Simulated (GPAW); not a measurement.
Crystal: Ga.

```
CELL_PARAMETERS angstrom
2.71648 0.00000 0.00000
0.00000 2.71648 0.00000
0.00000 0.00000 2.71648
ATOMIC_POSITIONS crystal
Ga 0.00000 0.00000 0.00000
```

The cell was built by a generator and needn't be a form met in nature.

```yaml
Program: GPAW 26.7.0
Task: relaxation of cell and atoms
Functional: RPBE
Potentials_or_basis: the program's PAW data sets (release 1.2.1) made for this functional
Cutoff: 600 eV
Basis: pw
k_mesh: 10 × 10 × 10
Occupations: fermi-dirac, width 0.05 eV
Spin: no spin polarisation
```

At the start: pressure 2.1 GPa; volume 20.05 Å³/atom.

Task: How do energy, volume and symmetry change on relaxing?

Result: Over 3 steps the energy falls by 7.7 meV/atom and the volume is 21.20 Å³/atom (+5.8 %); space group Pm-3m (No. 221, to 0.05 Å).

The path:
```
step  energy change (eV)  largest force (eV/Å)  pressure (GPa)  volume (Å³)
   1              0.0000                0.0000            2.11        20.05
   2             -0.0026                0.0000            1.66        20.27
   3             -0.0077                0.0000           -0.06        21.20
```

Final structure:
```
CELL_PARAMETERS angstrom
2.76759 0.00000 0.00000
0.00000 2.76759 0.00000
0.00000 0.00000 2.76759
ATOMIC_POSITIONS crystal
Ga 0.00000 0.00000 0.00000
```

Caveat: the real-space grid changes only in steps as the cell moves.

The RPBE cell relaxation behind this needed 7.2 s on one thread of Intel Xeon 6975P-C (Granite Rapids). The host was shared, so the time is rough.
